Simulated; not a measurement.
All numbers below come from DFT PBE, scalar-relativistic, plane waves, PAW. All cells share a 420 eV cutoff and Γ-centred k meshes spaced at most about 0.3 Å⁻¹ (2π included). No spin polarisation in the final relaxations.

Temperature and zero-point effects are left out.

Two relaxed structures of Y2AlN3:

A.

```yaml
crystal:
  lattice:
    - [-1.69474, 1.69474, 6.88310]
    - [1.69474, -1.69474, 6.88310]
    - [1.69474, 1.69474, -6.88310]
  atoms:
    - { symbol: Y, position: [0.84178, 0.84178, 0.00000] }
    - { symbol: Y, position: [0.15822, 0.15822, 0.00000] }
    - { symbol: Al, position: [0.50000, 0.50000, 0.00000] }
    - { symbol: N, position: [0.00000, 0.00000, 0.00000] }
    - { symbol: N, position: [0.65102, 0.65102, 0.00000] }
    - { symbol: N, position: [0.34898, 0.34898, 0.00000] }
```

B.

```yaml
crystal:
  lattice:
    - [3.31483, 0.00000, 0.00000]
    - [-1.65741, 2.87072, 0.00000]
    - [0.00000, 0.00000, 7.97741]
  atoms:
    - { symbol: Y, position: [0.33333, 0.66667, 0.68185] }
    - { symbol: Y, position: [0.66667, 0.33333, 0.31815] }
    - { symbol: Al, position: [0.00000, 0.00000, 0.00000] }
    - { symbol: N, position: [0.66667, 0.33333, 0.85991] }
    - { symbol: N, position: [0.00000, 0.00000, 0.50000] }
    - { symbol: N, position: [0.33333, 0.66667, 0.14009] }
```

Question: Which would you expect to be lower, and how large is the difference?

Answer: B is lower, by 79 meV/atom. A has Y and Al ordered on rock salt sites, space group I4/mmm (No. 139), 13.2 Å³/atom and a gap of 0.54 eV on its mesh; B has Y and Al ordered on rock salt sites, space group P-3m1 (No. 164), 12.7 Å³/atom and a gap of 0.51 eV. Counting N atoms around Al and Y (those within 1.25 times the shortest such distance or 1.15 times the sum of covalent radii; a plus sign parts nearer from farther groups), A has Y 1+4+1, Al 2+4 and B has Y 6, Al 6. The denser one is the lower, and pressure would at first widen the difference. In A, Y has 1 N at 2.18 Å, 4 N at 2.40 Å, 1 N at 2.63 Å and 4 Al at 3.24 Å; Al is surrounded by 2 N at 2.08 Å, 4 N at 2.40 Å and 8 Y at 3.24 Å; N on a site of symmetry 4/mmm has 2 Y at 2.18 Å and 4 Al at 2.40 Å; 1 more site not described. In B, Y is surrounded by 6 N at 2.38–2.40 Å and 3 Al at 3.18 Å; Al has 6 N at 2.22 Å and 6 Y at 3.18 Å; N on a site of symmetry 3m has 3 Al at 2.22 Å and 3 Y at 2.38 Å; 1 more site not described. Both come from invented guesses.

Kohn–Sham gaps at this level usually fall short of measured ones. With atoms moved at random, P-3m1 came back. Other cells relaxed within their symmetry can be saddle points.

Timing: of two of the runs behind this (PBE cell relaxation; inputs of 6 atoms), the shorter took 19 s of wall time and the longer 1.7 min, on one thread of Intel Xeon 6975P-C (Granite Rapids). Launch command: `dft run input.yaml --threads 1 --pin off --max-ram 2560MiB --backend cpu --events-out ev --progress --plain --runs-dir out`. The hosts were shared with other jobs. The program was a development build.
